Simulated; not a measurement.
All numbers below come from DFT PBE, scalar-relativistic, plane waves, PAW. Settings: cutoff 420 eV, Γ-centred meshes spaced at most about 0.3 Å⁻¹, and about 0.25 Å⁻¹ or finer for metals (2π included), Gaussian smearing. Spin is collinear.

All energies are static (0 K, no zero-point motion).

Two relaxed structures of MgOsC₆N₆:

1. (parallel moments up to 0.8 μB)

```
CELL_PARAMETERS angstrom
0.00000 5.37120 5.37120
5.37120 0.00000 5.37120
5.37120 5.37120 0.00000
ATOMIC_POSITIONS crystal
Mg 0.50000 0.50000 0.50000
Os 0.00000 0.00000 0.00000
C 0.81030 0.18970 0.18970
C 0.18970 0.81030 0.18970
C 0.18970 0.18970 0.81030
C 0.18970 0.81030 0.81030
C 0.81030 0.18970 0.81030
C 0.81030 0.81030 0.18970
N 0.70143 0.29857 0.29857
N 0.29857 0.70143 0.29857
N 0.29857 0.29857 0.70143
N 0.29857 0.70143 0.70143
N 0.70143 0.29857 0.70143
N 0.70143 0.70143 0.29857
```

2. (parallel moments up to 0.8 μB)

```
CELL_PARAMETERS angstrom
0.00000 5.45045 5.45045
5.45045 0.00000 5.45045
5.45045 5.45045 0.00000
ATOMIC_POSITIONS crystal
Mg 0.00000 0.00000 0.00000
Os 0.50000 0.50000 0.50000
C 0.79008 0.20992 0.20992
C 0.20992 0.79008 0.20992
C 0.20992 0.20992 0.79008
C 0.20992 0.79008 0.79008
C 0.79008 0.20992 0.79008
C 0.79008 0.79008 0.20992
N 0.68232 0.31768 0.31768
N 0.31768 0.68232 0.31768
N 0.31768 0.31768 0.68232
N 0.31768 0.68232 0.68232
N 0.68232 0.31768 0.68232
N 0.68232 0.68232 0.31768
```

**Question.** Which arrangement of the elements on these sites is preferred, and by what margin?

**Answer.** Cell 1 is lower, by 240 meV/atom. The two share one framework of sites and differ in which element sits where. Cell 1 has space group Fm-3m (No. 225), 22.1 Å³/atom and no gap on its mesh; cell 2 has space group Fm-3m (No. 225), 23.1 Å³/atom and no gap. The shortest distance is 1.17 Å (C–N) in cell 1 and 1.17 Å (C–N) in cell 2. The denser one is the lower, and pressure would at first widen the difference. Even the lower one lies +0.23 eV/atom against the reference forms of the elements (uncorrected), so neither is stable at this level. In cell 1, Mg has 6 N at 2.16 Å; around Os lie 6 C at 2.04 Å; C has 1 N at 1.17 Å and 1 Os at 2.04 Å; N has 1 C at 1.17 Å and 1 Mg at 2.16 Å. In cell 2, Mg has 6 C at 2.29 Å; Os has 6 N at 1.99 Å; C has 1 N at 1.17 Å and 1 Mg at 2.29 Å; N has 1 C at 1.17 Å and 1 Os at 1.99 Å. Both come from invented guesses.

These runs have no spin–orbit coupling, which can matter for Os. The magnetic state reached may not be the lowest. Cells relaxed within their symmetry can be saddle points.
